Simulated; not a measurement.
In BaO (rock salt type) the Ba atom of the primitive cell, with all its periodic images, is moved by 0.06 Å along [111].

```
Ba O
1.0
     0.00000    2.79500    2.79500
     2.79500    0.00000    2.79500
     2.79500    2.79500    0.00000
Ba O
1 1
Direct
  0.00620 0.00620 0.00620
  0.50000 0.50000 0.50000
```

All numbers below come from a development build, PBE0, plane waves, all-electron PAW datasets generated for the crystal, point nucleus.

Cutoff 340 eV; exchange singularity: regularized; k-mesh 4×4×4 Γ-centred; Fermi–Dirac smearing of 0.05 eV; no spin polarisation; no spin–orbit coupling.

What force results?

The force on it along the displacement is -0.0173 eV/Å, a force constant of 0.29 eV/Å². The cell stands under a pressure of -2.3 GPa, which shifts the constant from its value at the relaxed volume.

| atom | Fx (eV/Å) | Fy (eV/Å) | Fz (eV/Å) |
| --- | --- | --- | --- |
| Ba1 | -0.0100 | -0.0100 | -0.0100 |
| O2 | 0.0100 | 0.0100 | 0.0100 |
